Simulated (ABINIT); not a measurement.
# PdS (P4mm) in ABINIT: equation of state

How stiff is PdS in PBE, and what volume does it want? The cell is scaled to several volumes.

Everything below comes from runs of ABINIT 10.8.3 (patched build). Logs are shortened: lines on timing, memory, paths and dates and some standing lists are left out, and cuts for length are marked. The log counts tension as positive stress, the text compression.

## Step 1: Starting point

It takes space group P4mm (No. 99, tetragonal). The conventional cell has a = 3.202 Å, b = 3.202 Å, c = 4.078 Å, α = 90.00°, β = 90.00°, γ = 90.00°. Around Pd (site symmetry 4mm) lie 4 S at 2.39 Å. Around S (site symmetry 4mm) lie 4 Pd at 2.39 Å.

The cell was built by a generator and needn't be a form met in nature.

## Step 2: Equation of state, PBE

Contents of run.abi:

```
ndtset 7
getwfk -1
scalecart1 3*0.9795861087
scalecart2 3*0.9864848297
scalecart3 3*0.9932883884
scalecart4 3*1.0000000000
scalecart5 3*1.0066227096
scalecart6 3*1.0131594038
scalecart7 3*1.0196128224

pp_dirpath "./"
pseudos "Pd.GGA_PBE-JTH.xml, S.GGA_PBE-JTH.xml"

acell 6.0502416469 6.0502416469 7.7068133623
rprim
     1.0000000000     0.0000000000     0.0000000000
     0.0000000000     1.0000000000     0.0000000000
     0.0000000000     0.0000000000     1.0000000000
ntypat 2
znucl 46 16
natom 2
typat 1 2
xred
     0.5000000000     0.5000000000     0.3432400000
     0.0000000000     0.0000000000     0.1567600000

ecut 22.0
pawecutdg 44.0
pawxcdev 0

kptopt 1
ngkpt 8 8 7
nshiftk 1
shiftk 0.0 0.0 0.0

ixc 11

nband 16
occopt 3
tsmear 0.05 eV

nstep 100
tolvrs 1.0e-9

iomode 3
prtwf 1
prtden 0
prteig 0
prtebands 0
enunit 1
```

Potentials or basis: JTH PAW PBE v2.0.

The run is started by

```bash
$ abinit run.abi > log 2>&1
```

run.abo:

```text
.Version 10.8.3 of ABINIT
 DATASET    1 : space group P4 m m (# 99); Bravais tP (primitive tetrag.)
================================================================================
 Values of the parameters that define the memory need for DATASET  1.
     intxc =       0    ionmov =       0      iscf =      17    lmnmax =      18
     lnmax =       6     mgfft =      32  mpssoang =       3    mqgrid =    3001
     natom =       2  nloc_mem =       2    nspden =       1   nspinor =       1
    nsppol =       1      nsym =       8    n1xccc =       1    ntypat =       2
    occopt =       3   xclevel =       2
       mpw =        1324          nfft =       23328          nkpt =          60
 PAW method is used; the additional fine FFT grid is defined by:
   mgfftf=        48    nfftf =     62208
================================================================================
================================================================================
[... 71 lines left out ...]
 DATASET    7 : space group P4 m m (# 99); Bravais tP (primitive tetrag.)
================================================================================
 Values of the parameters that define the memory need for DATASET  7.
     intxc =       0    ionmov =       0      iscf =      17    lmnmax =      18
     lnmax =       6     mgfft =      36  mpssoang =       3    mqgrid =    3001
     natom =       2  nloc_mem =       2    nspden =       1   nspinor =       1
    nsppol =       1      nsym =       8    n1xccc =       1    ntypat =       2
    occopt =       3   xclevel =       2
       mpw =        1501          nfft =       32400          nkpt =          60
 PAW method is used; the additional fine FFT grid is defined by:
   mgfftf=        48    nfftf =     76800
================================================================================
================================================================================

--------------------------------------------------------------------------------
------------- Echo of variables that govern the present computation ------------
--------------------------------------------------------------------------------
 -outvars: echo values of preprocessed input variables --------
            acell      6.0502416469E+00  6.0502416469E+00  7.7068133623E+00 Bohr
              amu      1.06420000E+02  3.20660000E+01
             ecut      2.20000000E+01 Hartree
           enunit           1
           getwfk          -1
                       outvar_i_n : Printing only first  50 k-points.
              ixc          11
           jdtset        1    2    3    4    5    6    7
                       outvar_i_n : Printing only first  50 k-points.
         kptrlatt        8    0    0      0    8    0      0    0    7
          kptrlen1     4.74138614E+01
          kptrlen2     4.77477728E+01
          kptrlen3     4.80770782E+01
          kptrlen4     4.84019332E+01
          kptrlen5     4.87224851E+01
          kptrlen6     4.90388738E+01
          kptrlen7     4.93512317E+01
            natom           2
            nband          16
           ndtset           7
            ngfft1         27      27      32
            ngfft2         27      27      36
            ngfft3         27      27      36
            ngfft4         27      27      36
            ngfft5         27      27      36
            ngfft6         27      27      36
            ngfft7         30      30      36
          ngfftdg1         36      36      48
          ngfftdg2         36      36      48
          ngfftdg3         36      36      48
          ngfftdg4         40      40      48
          ngfftdg5         40      40      48
          ngfftdg6         40      40      48
          ngfftdg7         40      40      48
             nkpt          60
            nstep         100
             nsym           8
           ntypat           2
                       prtocc : prtvol=0, do not print more k-points.
           occopt           3
        pawecutdg      4.40000000E+01 Hartree
         pawxcdev           0
           prtden           0
        prtebands           0
           prteig           0
            rprim1     9.7958610870E-01  0.0000000000E+00  0.0000000000E+00
                       0.0000000000E+00  9.7958610870E-01  0.0000000000E+00
                       0.0000000000E+00  0.0000000000E+00  9.7958610870E-01
            rprim2     9.8648482970E-01  0.0000000000E+00  0.0000000000E+00
                       0.0000000000E+00  9.8648482970E-01  0.0000000000E+00
                       0.0000000000E+00  0.0000000000E+00  9.8648482970E-01
            rprim3     9.9328838840E-01  0.0000000000E+00  0.0000000000E+00
                       0.0000000000E+00  9.9328838840E-01  0.0000000000E+00
                       0.0000000000E+00  0.0000000000E+00  9.9328838840E-01
            rprim4     1.0000000000E+00  0.0000000000E+00  0.0000000000E+00
                       0.0000000000E+00  1.0000000000E+00  0.0000000000E+00
                       0.0000000000E+00  0.0000000000E+00  1.0000000000E+00
            rprim5     1.0066227096E+00  0.0000000000E+00  0.0000000000E+00
                       0.0000000000E+00  1.0066227096E+00  0.0000000000E+00
                       0.0000000000E+00  0.0000000000E+00  1.0066227096E+00
            rprim6     1.0131594038E+00  0.0000000000E+00  0.0000000000E+00
                       0.0000000000E+00  1.0131594038E+00  0.0000000000E+00
                       0.0000000000E+00  0.0000000000E+00  1.0131594038E+00
            rprim7     1.0196128224E+00  0.0000000000E+00  0.0000000000E+00
                       0.0000000000E+00  1.0196128224E+00  0.0000000000E+00
                       0.0000000000E+00  0.0000000000E+00  1.0196128224E+00
          spgroup          99
           tolvrs      1.00000000E-09
           tsmear      1.83746611E-03 Hartree
            typat      1  2
           useylm           1
                       outvars : Printing only first  50 k-points.
           xangst1     1.5681459314E+00  1.5681459314E+00  1.3712495104E+00
                       0.0000000000E+00  0.0000000000E+00  6.2625880799E-01
           xangst2     1.5791895764E+00  1.5791895764E+00  1.3809065153E+00
                       0.0000000000E+00  0.0000000000E+00  6.3066922659E-01
           xangst3     1.5900808833E+00  1.5900808833E+00  1.3904303095E+00
                       0.0000000000E+00  0.0000000000E+00  6.3501880701E-01
           xangst4     1.6008249989E+00  1.6008249989E+00  1.3998253939E+00
                       0.0000000000E+00  0.0000000000E+00  6.3930960477E-01
           xangst5     1.6114267980E+00  1.6114267980E+00  1.4090960309E+00
                       0.0000000000E+00  0.0000000000E+00  6.4354356663E-01
           xangst6     1.6218909015E+00  1.6218909015E+00  1.4182462615E+00
                       0.0000000000E+00  0.0000000000E+00  6.4772253801E-01
           xangst7     1.6322216953E+00  1.6322216953E+00  1.4272799207E+00
                       0.0000000000E+00  0.0000000000E+00  6.5184827051E-01
            xcart1     2.9633663358E+00  2.9633663358E+00  2.5912860250E+00
                       0.0000000000E+00  0.0000000000E+00  1.1834576310E+00
            xcart2     2.9842358003E+00  2.9842358003E+00  2.6095351193E+00
                       0.0000000000E+00  0.0000000000E+00  1.1917921143E+00
            xcart3     3.0048173874E+00  3.0048173874E+00  2.6275324821E+00
                       0.0000000000E+00  0.0000000000E+00  1.2000116300E+00
            xcart4     3.0251208234E+00  3.0251208234E+00  2.6452866185E+00
                       0.0000000000E+00  0.0000000000E+00  1.2081200627E+00
            xcart5     3.0451553202E+00  3.0451553202E+00  2.6628055836E+00
                       0.0000000000E+00  0.0000000000E+00  1.2161210910E+00
            xcart6     3.0649296099E+00  3.0649296099E+00  2.6800970133E+00
                       0.0000000000E+00  0.0000000000E+00  1.2240182024E+00
            xcart7     3.0844519809E+00  3.0844519809E+00  2.6971681551E+00
                       0.0000000000E+00  0.0000000000E+00  1.2318147069E+00
             xred      5.0000000000E-01  5.0000000000E-01  3.4324000000E-01
                       0.0000000000E+00  0.0000000000E+00  1.5676000000E-01
            znucl       46.00000   16.00000

================================================================================

 chkinp: Checking input parameters for consistency, jdtset=   1.

 chkinp: Checking input parameters for consistency, jdtset=   2.

 chkinp: Checking input parameters for consistency, jdtset=   3.

 chkinp: Checking input parameters for consistency, jdtset=   4.
[... 31 lines left out ...]
 getcut: wavevector=  0.0000  0.0000  0.0000  ngfft=  27  27  32
         ecut(hartree)=     22.000   => boxcut(ratio)=   2.00750

 Fine grid specifications (used for densities):

 getcut: wavevector=  0.0000  0.0000  0.0000  ngfft=  36  36  48
         ecut(hartree)=     44.000   => boxcut(ratio)=   2.03421

--- Pseudopotential description ------------------------------------------------
- pspini: atom type   1  psp file is ./Pd.GGA_PBE-JTH.xml
 Pseudopotential format is: paw10
 basis_size (lnmax)=  6 (lmn_size= 18), orbitals=   0   0   1   1   2   2
 Spheres core radius: rc_sph= 2.51164926
 Shapefunction is SIN type: shapef(r)=[sin(pi*r/rshp)/(pi*r/rshp)]**2
 Radius for shape functions =  2.51164926
 Compensation charge density is not taken into account in XC energy/potential

- pspini: atom type   2  psp file is ./S.GGA_PBE-JTH.xml
 Pseudopotential format is: paw10
 basis_size (lnmax)=  4 (lmn_size=  8), orbitals=   0   0   1   1
 Spheres core radius: rc_sph= 1.90380259
 Shapefunction is SIN type: shapef(r)=[sin(pi*r/rshp)/(pi*r/rshp)]**2
 Radius for shape functions =  1.40128485
 Compensation charge density is not taken into account in XC energy/potential

   1.17050629E+03                                ecore*ucvol(ha*bohr**3)
--------------------------------------------------------------------------------

================================================================================

--- !BeginCycle
iteration_state: {dtset: 1, }
solver: {iscf: 17, nstep: 100, nline: 4, wfoptalg: 10, }
tolerances: {tolvrs: 1.00E-09, }
...

     iter   Etot(hartree)      deltaE(h)  residm     nres2
 ETOT  1  -133.18048427156    -1.332E+02 7.351E+01 6.200E+01
 ETOT  2  -139.31806915535    -6.138E+00 8.362E-02 4.480E+01
 ETOT  3  -139.16361921449     1.544E-01 7.225E-02 1.003E+01
 ETOT  4  -139.17469133782    -1.107E-02 4.993E-02 7.562E+00
 ETOT  5  -139.16741952734     7.272E-03 5.260E-03 5.771E+00
 ETOT  6  -139.14403874448     2.338E-02 6.689E-03 7.465E-01
 ETOT  7  -139.14443342575    -3.947E-04 1.020E-02 6.404E-02
 ETOT  8  -139.14495801116    -5.246E-04 2.740E-03 7.596E-02
 ETOT  9  -139.14482352682     1.345E-04 2.481E-03 2.516E-02
 ETOT 10  -139.14477778741     4.574E-05 8.117E-04 7.428E-03
[... 1303 lines left out ...]
 Cartesian components of stress tensor (hartree/bohr^3)
  sigma(1 1)=  2.10377260E-04  sigma(3 2)=  0.00000000E+00
  sigma(2 2)=  2.10377260E-04  sigma(3 1)=  0.00000000E+00
  sigma(3 3)=  4.62394204E-05  sigma(2 1)=  0.00000000E+00

-Cartesian components of stress tensor (GPa)         [Pressure= -4.5798E+00 GPa]
- sigma(1 1)=  6.18951268E+00  sigma(3 2)=  0.00000000E+00
- sigma(2 2)=  6.18951268E+00  sigma(3 1)=  0.00000000E+00
- sigma(3 3)=  1.36041072E+00  sigma(2 1)=  0.00000000E+00

== END DATASET(S) ==============================================================
================================================================================

 -outvars: echo values of variables after computation  --------
            acell      6.0502416469E+00  6.0502416469E+00  7.7068133623E+00 Bohr
           etotal1    -1.3914477779E+02
           etotal2    -1.3914574932E+02
           etotal3    -1.3914628794E+02
           etotal4    -1.3914644673E+02
           etotal5    -1.3914626367E+02
           etotal6    -1.3914578242E+02
           etotal7    -1.3914503476E+02
            fcart1    -0.0000000000E+00 -0.0000000000E+00  1.0795430038E-02
                      -0.0000000000E+00 -0.0000000000E+00 -1.0795430038E-02
            fcart2    -0.0000000000E+00 -0.0000000000E+00  7.1965209065E-03
                      -0.0000000000E+00 -0.0000000000E+00 -7.1965209065E-03
            fcart3    -0.0000000000E+00 -0.0000000000E+00  3.8538467250E-03
                      -0.0000000000E+00 -0.0000000000E+00 -3.8538467250E-03
            fcart4    -0.0000000000E+00 -0.0000000000E+00  8.2480117736E-04
                      -0.0000000000E+00 -0.0000000000E+00 -8.2480117736E-04
            fcart5    -0.0000000000E+00 -0.0000000000E+00 -1.9296579759E-03
                      -0.0000000000E+00 -0.0000000000E+00  1.9296579759E-03
            fcart6    -0.0000000000E+00 -0.0000000000E+00 -4.4932182080E-03
                      -0.0000000000E+00 -0.0000000000E+00  4.4932182080E-03
            fcart7    -0.0000000000E+00 -0.0000000000E+00 -6.8232017360E-03
                      -0.0000000000E+00 -0.0000000000E+00  6.8232017360E-03
            rprim1     9.7958610870E-01  0.0000000000E+00  0.0000000000E+00
[... 30 lines left out ...]
           strten6     1.5063510331E-04  1.5063510331E-04  3.3510949206E-05
                       0.0000000000E+00  0.0000000000E+00  0.0000000000E+00
           strten7     2.1037726008E-04  2.1037726008E-04  4.6239420410E-05
                       0.0000000000E+00  0.0000000000E+00  0.0000000000E+00
           xangst1     1.5681459314E+00  1.5681459314E+00  1.3712495104E+00
                       0.0000000000E+00  0.0000000000E+00  6.2625880799E-01
           xangst2     1.5791895764E+00  1.5791895764E+00  1.3809065153E+00
                       0.0000000000E+00  0.0000000000E+00  6.3066922659E-01
           xangst3     1.5900808833E+00  1.5900808833E+00  1.3904303095E+00
                       0.0000000000E+00  0.0000000000E+00  6.3501880701E-01
           xangst4     1.6008249989E+00  1.6008249989E+00  1.3998253939E+00
                       0.0000000000E+00  0.0000000000E+00  6.3930960477E-01
           xangst5     1.6114267980E+00  1.6114267980E+00  1.4090960309E+00
                       0.0000000000E+00  0.0000000000E+00  6.4354356663E-01
           xangst6     1.6218909015E+00  1.6218909015E+00  1.4182462615E+00
                       0.0000000000E+00  0.0000000000E+00  6.4772253801E-01
           xangst7     1.6322216953E+00  1.6322216953E+00  1.4272799207E+00
                       0.0000000000E+00  0.0000000000E+00  6.5184827051E-01
             xred      5.0000000000E-01  5.0000000000E-01  3.4324000000E-01
                       0.0000000000E+00  0.0000000000E+00  1.5676000000E-01
 Calculation completed.
```

Wall time 8.6 min (1 thread of Arm Neoverse V1, shared host); peak memory 0.18 GiB.

What came out:

| Item | Value |
| --- | --- |
| Equilibrium volume | 20.88 Å³/atom |
| Bulk modulus at fixed shape and positions | 89 GPa |
| Pressure derivative of the bulk modulus | 5.0 |

Energy against volume, from the lowest point:
```
volume (Å³/atom)  energy (meV/atom)
          19.648              22.71
          20.066               9.49
          20.484               2.16
          20.902               0.00
          21.320               2.49
          21.738               9.04
          22.156              19.21
```

Caveat: pressures at fixed basis lie under the slope of the energies; the cell was scaled at fixed shape and fractional positions, which overstates the stiffness of a crystal with free parameters, most of all of layers and chains; this functional lacks dispersion, which binds the layers, so the pressure and a relaxed spacing across them are unreliable.
